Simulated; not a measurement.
**CaGeAu, a known structure type with other elements, at an estimated volume**

```yaml
crystal:
  lattice:
    - [-2.25578, 3.69230, 3.84177]
    - [4.51156, 0.00000, 0.00000]
    - [2.25578, 3.69230, -3.84177]
  atoms:
    - { symbol: Ca, position: [0.59130, 0.59130, 0.40870] }
    - { symbol: Ca, position: [0.22010, 0.72010, 0.77990] }
    - { symbol: Ge, position: [0.64643, 0.32323, 0.99997] }
    - { symbol: Ge, position: [0.00003, 0.32323, 0.35357] }
    - { symbol: Au, position: [0.20280, 0.00000, 0.20280] }
    - { symbol: Au, position: [0.79720, 0.00000, 0.79720] }
```

Method: r2SCAN, no spin polarisation; PAW, plane waves to 500 eV, 8×8×8 Γ-centred mesh, gaussian occupations (width 0.1722 eV), atoms fixed.

Problem. Is it stable against the elements?

Solution. -0.74 eV an atom against the elements' usual phases (free molecules for gases, crystals otherwise, with no correction for O₂ or N₂), so it is bound against them; other compounds may still compete. Relaxing would lower it.

Problem. Is there a gap?

Solution. It is a metal, with about 3.1 states/eV a cell as the mean within 0.25 eV of the Fermi level.

Problem. Is the cell too large or too small?

Solution. The pressure is -0.9 GPa (compression positive), so with the atoms held at these fractions the cell would first shrink; the forces are large, so a full relaxation may end otherwise. The principal stresses -2.5, -0.6, 0.4 GPa differ, so its shape would change too.

Problem. How is the charge shared?

Solution. Bader charges in e: Ca +1.41, Ge -0.32, Au -1.09. In the mean Ca gives up most and Au takes most.

Origin: a known structure type with other elements, at an estimated volume, so it need not be a known compound. Caveats: wide smearing.

The run behind this (6 atoms in its input) needed 2.8 min on one thread (processor not recorded). The program was a development build.
